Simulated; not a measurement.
# TaTe4 (P4/mcc): equation of state with a fit, by script

Where is the equilibrium volume of TaTe4 (P4/mcc), and how stiff is it? Wanted for TaTe4 (P4/mcc): an equation of state with a fit.

All numbers are computed with an electronic-structure code, driven from Python. Level of theory: DFT PBEsol, plane waves, PAW.

### Step 1. The system

The structure is tetragonal, space group P4/mcc (No. 124). The conventional cell has a = 6.631 Å, b = 6.631 Å, c = 6.930 Å, α = 90.00°, β = 90.00°, γ = 90.00°. Around Ta (site symmetry 422) lie 8 Te at 2.89 Å. Te (site symmetry m) is surrounded by 2 Ta at 2.89 Å and 3 Te at 3.00 to 3.27 Å.

No structure file is read: the coordinates are typed or built in the script.

### Step 2. Script

Contents of run_eos.py:

```python
"""Energy against volume for TaTe4, with a fit."""

import dft as az
import numpy as np

vectors0 = np.array([
    [6.63093, 0.0, 0.0],
    [0.0, 6.63093, 0.0],
    [0.0, 0.0, 6.930259],
])
sites = [
    ("Ta", (0.0, 0.0, 0.25)),
    ("Ta", (0.0, 0.0, 0.75)),
    ("Te", (0.320846, 0.137848, 0.0)),
    ("Te", (0.679154, 0.862152, 0.0)),
    ("Te", (0.137848, 0.320846, 0.5)),
    ("Te", (0.679154, 0.137848, 0.5)),
    ("Te", (0.320846, 0.862152, 0.5)),
    ("Te", (0.862152, 0.679154, 0.5)),
    ("Te", (0.862152, 0.320846, 0.0)),
    ("Te", (0.137848, 0.679154, 0.0)),
]


def on_lattice(cell):
    crystal = az.Crystal(lattice=az.Lattice.of(cell))
    for symbol, position in sites:
        crystal = crystal.atom(symbol, position)
    return crystal

# uniform scaling of the cell
volumes, energies, pressures = [], [], []
for scale in np.linspace(0.92, 1.08, 7):
    cell = vectors0 * scale ** (1 / 3)
    calc = (
        on_lattice(cell).calculation()
        .occupations("Marzari-Vanderbilt", width=0.15)
        .scf(tolerance=1e-05, max_iterations=200, extra_bands=16)
        .pseudopotentials("paw")
        .functional("PBEsol")
        .basis(320)
        .kpoints(4, 4, 4)
        .stress()
    )
    data = calc.run().report
    volumes.append(abs(np.linalg.det(cell)) / len(sites))
    energies.append(data["free_energy_ev"] / len(sites))
    pressures.append(np.trace(data["stress_gpa"]) / 3)
    print(f"V = {volumes[-1]:8.4f} A^3/atom  F = {energies[-1]:.5f} eV/atom  P = {pressures[-1]:8.3f} GPa")

# third-order Birch-Murnaghan: a cubic in V^(-2/3)
x = np.array(volumes) ** (-2 / 3)
poly = np.polynomial.Polynomial.fit(x, energies, 3).convert()
roots = poly.deriv().roots()
x0 = min((r.real for r in roots if abs(r.imag) < 1e-9 and poly.deriv(2)(r.real) > 0), key=lambda r: abs(r - x.mean()))
v0 = x0 ** -1.5
b0 = 4 / 9 * poly.deriv(2)(x0) * v0 ** (-7 / 3) * 160.21766
b1 = 4 + 2 / 3 * x0 * poly.deriv(3)(x0) / poly.deriv(2)(x0)
print(f"V0 = {v0:.4f} A^3/atom, B0 = {b0:.1f} GPa, dB/dP = {b1:.2f}")
```

### Step 3. The input behind the calls

The engine receives this input (first run):

```yaml
crystal:
  lattice:
    - [6.4491684254393995, 0.0, 0.0]
    - [0.0, 6.4491684254393995, 0.0]
    - [0.0, 0.0, 6.740292466202663]
  atoms:
    - { symbol: Ta, position: [0.0, 0.0, 0.25] }
    - { symbol: Ta, position: [0.0, 0.0, 0.75] }
    - { symbol: Te, position: [0.320846, 0.137848, 0.0] }
    - { symbol: Te, position: [0.679154, 0.862152, 0.0] }
    - { symbol: Te, position: [0.137848, 0.320846, 0.5] }
    - { symbol: Te, position: [0.679154, 0.137848, 0.5] }
    - { symbol: Te, position: [0.320846, 0.862152, 0.5] }
    - { symbol: Te, position: [0.862152, 0.679154, 0.5] }
    - { symbol: Te, position: [0.862152, 0.320846, 0.0] }
    - { symbol: Te, position: [0.137848, 0.679154, 0.0] }
basis:
  ecutwfc: 320.0
kpoints:
  mp_grid:
    grid: [4, 4, 4]
hamiltonian:
  xc: pbesol
  pseudopotentials:
    kind: paw
scf:
  max_iter: 200
  n_extra_bands: 16
  convergence:
    dr2_threshold: 1.0e-05
  occupations:
    method: cold
    width: 0.15
output:
  stress: true
```

### Step 4. The run

Run with:

```console
$ python run_eos.py
```

Output:

```text
DeckWarning: basis.ecutwfc = 320 eV is below the records' recommended 420 eV, and the density's cutoff is lower with it unless basis.ecutrho_ratio is high enough to keep the records' density cutoff: compare with a run at a higher cutoff
DeckWarning: output.stress: scf.convergence.dr2_threshold = 1e-5 eV is looser than the 1e-9 eV advised for a printed stress (1e-10 eV for each atom of the cell: 10). What an SCF threshold leaves in a stress goes as its square root, and in the free energy as the threshold itself, and one threshold admits the most on a [...]
V =  28.0341 A^3/atom  F = -7482.74274 eV/atom  P =    3.975 GPa
V =  28.8467 A^3/atom  F = -7482.75642 eV/atom  P =    1.510 GPa
V =  29.6592 A^3/atom  F = -7482.75888 eV/atom  P =   -0.607 GPa
V =  30.4718 A^3/atom  F = -7482.75099 eV/atom  P =   -2.428 GPa
V =  31.2844 A^3/atom  F = -7482.73455 eV/atom  P =   -3.994 GPa
V =  32.0970 A^3/atom  F = -7482.71078 eV/atom  P =   -5.338 GPa
V =  32.9096 A^3/atom  F = -7482.68074 eV/atom  P =   -6.488 GPa
V0 = 29.4167 A^3/atom, B0 = 74.6 GPa, dB/dP = 4.52
```

(Warnings from the package without file and line, shortened.)

Wall time 1.8 min (1 thread of Arm Neoverse V1, shared host); peak memory 0.67 GiB.

### Step 5. Inputs of later runs

The engine's inputs for some of the other runs:

Run 4, against run 1:

```diff
@@ -3,3 +3,3 @@
-    - [6.4491684254393995, 0.0, 0.0]
-    - [0.0, 6.4491684254393995, 0.0]
-    - [0.0, 0.0, 6.740292466202663]
+    - [6.63093, 0.0, 0.0]
+    - [0.0, 6.63093, 0.0]
+    - [0.0, 0.0, 6.930259]
```

Run 5, against run 1:

```diff
@@ -3,3 +3,3 @@
-    - [6.4491684254393995, 0.0, 0.0]
-    - [0.0, 6.4491684254393995, 0.0]
-    - [0.0, 0.0, 6.740292466202663]
+    - [6.6893553011785505, 0.0, 0.0]
+    - [0.0, 6.6893553011785505, 0.0]
+    - [0.0, 0.0, 6.991321696985243]
```

Run 6, against run 1:

```diff
@@ -3,3 +3,3 @@
-    - [6.4491684254393995, 0.0, 0.0]
-    - [0.0, 6.4491684254393995, 0.0]
-    - [0.0, 0.0, 6.740292466202663]
+    - [6.746777468620263, 0.0, 0.0]
+    - [0.0, 6.746777468620263, 0.0]
+    - [0.0, 0.0, 7.0513359774425]
```

### Step 6. What each run gave

From the records of these 7 runs:

```tsv
run	volume (Å³/atom)	energy from run 3 (meV/atom)	pressure (GPa)	SCF cycles	CPU time (s)
1	28.034	16.14	3.98	5	15
2	28.847	2.46	1.51	5	15
3	29.659	0.00	-0.61	5	14
4	30.472	7.89	-2.43	5	14
5	31.284	24.34	-3.99	5	14
6	32.097	48.10	-5.34	5	16
7	32.910	78.14	-6.49	5	16
```

Energies are free energies F = E - TS of the smeared occupations. 

### Step 7. Summary of results

| quantity | value |
| --- | --- |
| runs compared | 7 |
| range of energy | 78.14 meV/atom |
| lowest point, volume (Å³/atom) | 29.659 |

In words: Runs 1, 2, 3, 4, 5, 6, 7: each has a cutoff under the recommended one, so what rests on them isn't a property of the system. A third-order Birch-Murnaghan fit through the 7 points has its minimum at 29.42 Å³ an atom, 3.5 % below the typed cell, with a bulk modulus of 75 GPa. From that minimum the energy rises by 16.5 meV an atom on the compressed side and 78.5 meV on the expanded side. Reading the output:
- The cutoff lies under the one recommended for these potentials.
- No spin polarisation was allowed.
- Shape and fractional positions are held along the curve, so the bulk modulus is an upper value where they are free to relax, by a factor of two or more in layered or hydrogen-bonded cells.
- Under the recommended cutoff a pressure can be off by several GPa, even in sign.
- The mesh is modest for a metal, so energies can be off by several to tens of meV an atom and pressures by half a GPa or more; differences at equal mesh fare better.
- Pressure is positive in compression.
- Spin-orbit coupling, which matters for elements this heavy, is left out.
- This cell is a computed structure, which may not be the phase found in nature.
